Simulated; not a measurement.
# Two states of CrCuSe2

```
Cr Se Cu
1.0
     3.69191   -0.05681   -0.09316
    -1.89516    3.29619   -0.06700
    -2.02655    0.88651    6.47946
Cr Se Cu
1 2 1
Direct
  0.99774 0.98616 0.00189
  0.12343 0.86370 0.39853
  0.74823 0.26196 0.22968
  0.25231 0.75990 0.77133
```

The numbers come from plane-wave PAW DFT: PBE, 420 eV, 6×6×3 (shifted by 0, 0, 0.5 steps) k points, methfessel-paxton occupations (width 0.1583 eV). Nothing was relaxed.

State A: no moments (no spin polarisation). State B: Cr1 up (collinear spin).

Problem. Compare the two self-consistent states.

Solution. State B is lower by 181.0 meV an atom at zero smearing; in free energy at this smearing B lies -180.2 meV an atom from A.

| state | free energy (meV/atom) | largest moment in a small sphere (μB) | net moment (μB/cell) | gap on mesh (eV) | pressure (GPa) | largest force (eV/Å) |
| --- | --- | --- | --- | --- | --- | --- |
| A | 180.2 | 0.00 | 0.00 | metal | 5.9 | 4.26 |
| B | 0.0 | 2.83 | 2.93 | metal | 11.6 | 3.53 |

Origin: a cell with a point defect, so it need not be a known compound. Caveats: the k mesh is coarse if the cell is a metal; atoms or cell far from equilibrium; wide smearing; odd electron count without spin polarisation, so a magnetic state may lie lower.

Of two timed runs behind this (inputs of 4 atoms), the shorter took 74 s of wall time and the longer 2.4 min, on one thread (processor not recorded). The program was a development build.
